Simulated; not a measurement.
This run works on a generated trial structure, not on a known crystal.

Input and command of a plane-wave DFT calculation:

```yaml
crystal:
  lattice:
    - [3.98328223, 0.0, 0.0]
    - [-0.19394718, 4.12237364, 0.0]
    - [0.0, 0.0, 4.53516623]
  atoms:
    - { symbol: Si, position: [0.5, 0.0, 0.84311998] }
    - { symbol: Si, position: [0.868235, 0.748025, 0.09993] }
    - { symbol: Ge, position: [0.131765, 0.251975, 0.09993] }
    - { symbol: Ge, position: [0.0, 0.0, 0.53952998] }
basis:
  ecutwfc: 420
kpoints:
  mp_grid: { grid: [4, 4, 4] }
hamiltonian:
  xc: pbe
scf:
  occupations: { method: gaussian, width: 0.1 }
  lower_state_search: "off"
output:
  forces: true
  stress: true
  eigenvalues: true
relax:
  adjacent_minimum: "off"
  f_tol: 0.04
  max_steps: 70
  cell: { stress_tol: 0.4 }
```

```bash
dft run input.yaml --threads 1 --pin off --max-ram 2560MiB --backend cpu --events-out ev --progress --plain --runs-dir out
```

Processor: Arm Neoverse V1, 1 thread, on a host shared with other jobs.

Q: Estimate time, memory and problem size.

A: About 120 s, peak memory 0.34 GiB. It solves 22 bands at 36 k points (after reduction by symmetry) with about 1639 plane waves (on the last cell), in 103 SCF iterations over 16 ionic steps.
